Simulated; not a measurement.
**Relaxing silver (A15)**

Method: DFT, LDA (PW92), plane waves (420 eV) with PAW, scalar-relativistic. (PAW data from PBE, frozen cores regenerated.)

k-point mesh 5×5×5, Fermi-Dirac smearing 0.1 eV, no spin polarisation. Cell and atoms relax.

Starting structure:

```yaml
crystal:
  lattice:
    - [5.14829, 0.00000, 0.00000]
    - [0.00000, 5.14829, 0.00000]
    - [0.00000, 0.00000, 5.14829]
  atoms:
    - { symbol: Ag, position: [0.00000, 0.00000, 0.00000] }
    - { symbol: Ag, position: [0.50000, 0.50000, 0.50000] }
    - { symbol: Ag, position: [0.25000, 0.00000, 0.50000] }
    - { symbol: Ag, position: [0.75000, 0.00000, 0.50000] }
    - { symbol: Ag, position: [0.50000, 0.25000, 0.00000] }
    - { symbol: Ag, position: [0.50000, 0.75000, 0.00000] }
    - { symbol: Ag, position: [0.00000, 0.50000, 0.25000] }
    - { symbol: Ag, position: [0.00000, 0.50000, 0.75000] }
```

Question: The pressure at the start is -3.9 GPa. By how much does the volume change?

Answer: From 17.06 to 16.50 Å³ per atom, -3.3 %. The final cell has a = 5.091 Å.

Question: How much energy does the relaxation gain?

Answer: 7.0 meV per atom.

Path of the relaxation (the plane waves are chosen anew near the end, which can shift the energy a little):

```json
{"step": "0", "E − E(final) (meV/atom)": "7.00", "V (Å³/atom)": "17.057", "P (GPa)": "-3.89", "max force (eV/Å)": "0.000"}
{"step": "1", "E − E(final) (meV/atom)": "-0.03", "V (Å³/atom)": "16.546", "P (GPa)": "-0.35", "max force (eV/Å)": "0.000"}
{"step": "2", "E − E(final) (meV/atom)": "-0.09", "V (Å³/atom)": "16.497", "P (GPa)": "0.03", "max force (eV/Å)": "0.000"}
{"step": "3", "E − E(final) (meV/atom)": "0.00", "V (Å³/atom)": "16.497", "P (GPa)": "0.03", "max force (eV/Å)": "0.000"}
```

Timing: the run behind this (8 atoms in its input) took 22 s of wall time on 2 threads (processor not recorded). The program was a development build.
